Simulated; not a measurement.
A run on AlGa2P3 as one 6-atom ordering (Imm2) on the zincblende lattice left the output below. Cell and atoms come from a relaxation with r2SCAN.

The cell:
```xyz
6
Lattice="-1.9311 5.7929 2.7301 1.9311 -5.7929 2.7301 1.9311 5.7929 -2.7301" Properties=species:S:1:pos:R:3 pbc="T T T"
Al    0.0000    0.0000   -0.0024
P     0.0000    5.7929    1.3631
Ga    0.0000    7.7267    0.0008
P     0.0000    1.9322    1.3664
Ga    0.0000    3.8591    0.0008
P     1.9311    3.8607   -1.3636
```

The output, standing remarks left out:
```
scf.n_extra_bands = 5 over 22 filled bands (N_el = 44.0): the run solves 27 bands
Functional definition: PBE0
Crystal: 6 atoms, lattice volume = 122.163 Å³
Basis set: ecut = 420 eV, 2405 PW (Γ), FFT grids on a1+a2, a2+a3, a3
Bands: 27, of which v1, the nominal top of the filled ones, is band 22 counted from 1 (21 counted from 0)
Symmetry: 4 space group operations
Space group: Imm2 (ITA 44)
k-points: 46 of 216 (time reversal used)
[warm-up without exact exchange]
SCF 1 stopped early in 2 iterations: F = -10373.512035 eV  dr2 = 2.23e-4
[exact exchange on]
Exchange kernel: α = 0.2500, full range, Wigner–Seitz truncation, v(0) = 30041.0360 eV·Å³, q-mesh 6×6×6
preconditioner: auto → none  [insulator: Δε(μ)=2.899 eV  ℏωp=22.3 eV]
SCF 2 stopped early in 6 iterations: F = -10377.432870 eV  dr2 = 4.66e-6
hybrid outer 1: dexx = +3.072e-2 eV, tail = 6.56e-5 eV
SCF 3 converged in 6 iterations: F = -10377.432612 eV  dr2 = 7.41e-10
hybrid outer 2: dexx = +4.144e-6 eV, tail = 4.37e-8 eV, Δε = 2.68e-3 eV, ΔF = 4.09e-3 eV/Å
Free energy (F): -10377.432612 eV
Fermi energy:    5.567149 eV
--- Per-component energies (eV) ---
  E_band       = -224.528943
  E_kinetic    = 464.381197
  E_local      = -4911.662453
  E_nonlocal   = 964.674774
  E_hartree    = 2274.818538
  E_xc         = -280.074847
  E_vxc        = -254.023335
  E_exx        = -142.490636
  E_paw        = -6101.746319
  E_vpaw       = -752.554455
  E_ewald      = -2645.197376
  E_core_change = -0.135267
--- Forces (eV/Å), atoms counted from 1 ---
  atom   1  Al      0.00000      0.00000      0.00987
  atom   2  P       0.00000      0.00000      0.03439
  atom   3  Ga      0.00000    -0.00453    -0.00411
  atom   4  P       0.00000    -0.03329    -0.01803
  atom   5  Ga      0.00000      0.00453    -0.00411
  atom   6  P       0.00000      0.03329    -0.01803
--- Stress (GPa, compression-positive) ---
        0.238290       0.000000       0.000000
        0.000000       0.182137       0.000000
        0.000000       0.000000       0.168972
  P = ⅓ Tr σ = 0.1965 GPa (1.965 kbar)
--- Band table (eV; the first three rows and the last of 46) ---
  k-point 0: bands = […, 1.3223, 3.5819, 3.5968, 5.5590, 5.5618, 5.5671, 9.2561, 9.6729, 9.8158, 11.2606, …]
  k-point 1: bands = […, 1.6367, 2.4888, 2.9706, 3.9215, 4.8844, 5.2901, 10.3928, 10.9345, 10.9891, 11.3174, …]
  k-point 2: bands = […, 1.6955, 2.3633, 2.3975, 2.5964, 3.4909, 4.5581, 9.4974, 9.9746, 10.6320, 11.4162, …]
  k-point 45: bands = […, 2.8101, 2.8197, 3.3960, 3.5408, 4.9809, 5.1667, 8.5117, 8.9607, 10.5949, 11.0736, …]
```

The file bands.tsv (bands near the Fermi energy, numbered from 0, rounded):
```tsv
# k_distance	band_17	band_18	band_19	band_20	band_21	band_22	band_23	band_24	band_25
# fermi_ev = 5.567149
# [0, 0, 0] at k_distance = 0.000000
# [0.5, -0.5, 0.5] at k_distance = 0.542316
# [0.2777820153, -0.2777820153, 0.7222179847] at k_distance = 1.265334
# [-0.2777820153, 0.2777820153, 0.2777820153] at k_distance = 1.836989
# [0.3055246781, 0.3055246781, -0.3055246781] at k_distance = 2.982109
# [0.6944753219, -0.3055246781, 0.3055246781] at k_distance = 3.581631
# [0, 0.5, 0] at k_distance = 4.567569
# [0.25, 0.25, 0.25] at k_distance = 4.838727
# [0.5, 0, 0] at k_distance = 5.652139
# [0.45, -0.45, 0.45] at k_distance = 6.267045
# levels_relative_to = fermi_ev
0.000	-1.985	-1.970	-0.008	-0.005	0.000	3.689	4.106	4.249	5.693
0.542	-2.747	-2.171	-2.026	-0.586	-0.400	2.945	3.394	5.028	5.506
1.265	-2.698	-2.695	-2.582	-2.561	-1.456	3.286	3.384	3.943	4.245
1.837	-2.698	-2.695	-2.582	-2.561	-1.456	3.286	3.384	3.943	4.245
2.982	-2.101	-1.065	-0.966	-0.953	-0.887	3.358	3.498	4.127	4.838
3.582	-2.101	-1.065	-0.966	-0.953	-0.887	3.358	3.498	4.127	4.838
4.568	-3.793	-2.534	-2.529	-1.096	-1.092	3.477	5.509	5.662	6.109
4.839	-3.527	-2.494	-2.326	-1.538	-1.434	4.392	4.931	5.838	5.910
5.652	-1.682	-1.678	-1.478	-1.093	-1.091	3.429	4.371	4.663	6.097
6.267	-2.749	-2.414	-1.780	-0.646	-0.355	2.992	3.441	5.010	5.492
```
In order the rows are Γ, X, F₀, Σ₀, Λ₀, G₀, R, W, S, Γ–X (0.90).

**Question.** Reconstruct the input.

**Answer.**
```yaml
crystal:
  # lattice and atoms as above
kpoints:
  mp_grid: { grid: [6, 6, 6] }
  band_path:
    path:
      - [0.0, 0.0, 0.0]
      - [0.5, -0.5, 0.5]
      - [0.2777820153, -0.2777820153, 0.7222179847]
      - [-0.2777820153, 0.2777820153, 0.2777820153]
      - [0.3055246781, 0.3055246781, -0.3055246781]
      - [0.6944753219, -0.3055246781, 0.3055246781]
      - [0.0, 0.5, 0.0]
      - [0.25, 0.25, 0.25]
      - [0.5, 0.0, 0.0]
      - [0.45, -0.45, 0.45]
    npoints: 1
hamiltonian:
  xc: pbe0
scf:
  occupations: { method: fixed }
  n_extra_bands: 5
output:
  forces: true
  stress: true
  eigenvalues: true
```
A single point prints forces and stress when the output block asks for them. The exchange loop and the term E_exx show exact exchange. This is the file that was run; thresholds and some counts can't be read off the log exactly.

**Question.** What wall time did it need on 1 × NVIDIA H100 80GB HBM3 with 2 threads of AMD EPYC 7R13 Processor (Zen 3), with other jobs on the host, load about 1.0 per core, and how much host memory at the peak?

**Answer.** About 91 s, with a peak of 6.7 GiB.

The cell comes from a prototype generator: it can be a known phase or a hypothetical one. Spin polarisation is off.

The program warns that its thresholds are loose for a hybrid's stress.
